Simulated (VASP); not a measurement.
# PbSe: self-consistent run

PbSe, I4mm (no. 107), 2 atoms in the cell. MS2; PAW potentials Pb_d, Se (PBE set).

The cell is changed on purpose: last atom moved by 0.08 Å along z, cell strained by +1.0% along z.

What the run is for: forces.

## Input

INCAR:
```
ALGO = Normal
EDIFF = 1E-7
EFERMI = MIDGAP
ENCUT = 620
GGA_COMPAT = F
ISIF = 2
ISMEAR = 0
LASPH = T
LCHARG = F
LMIXTAU = T
LREAL = F
LWAVE = F
METAGGA = MS2
NBANDS = 30
NELM = 120
PREC = Accurate
SIGMA = 0.03
```

KPOINTS:
```
Automatic mesh
0
Gamma
  12 12 12
  0 0 0
```

POSCAR:
```
PbSe
1.0
    0.0000000000      3.0606500000      3.0912565000
    3.0606500000      0.0000000000      3.0912565000
    3.0606500000      3.0606500000      0.0000000000
Pb Se
1 1
Direct
    0.0000000000      0.0000000000      0.0000000000
    0.5130691200      0.5130691200      0.4869308800
```

Commands:
```
cat potpaw_PBE.64/Pb_d/POTCAR potpaw_PBE.64/Se/POTCAR > POTCAR
mpirun -np 1 vasp_std > vasp.out
```

## Result

- Pressure (GPa): 0.01
- Gap on the mesh (eV): 0.472
- Fermi level (eV): 5.012

Levels at the zone centre (eV from the valence top there):

| 1 | 2 | 3 |
|---|---|---|
| -0.068 | 0.000 | 6.516 |

The largest force is 0.029 eV/A.

VASP 6.6.1 took 1066 s on 1 core (Intel Xeon Platinum 8488C (Sapphire Rapids)), a shared host.
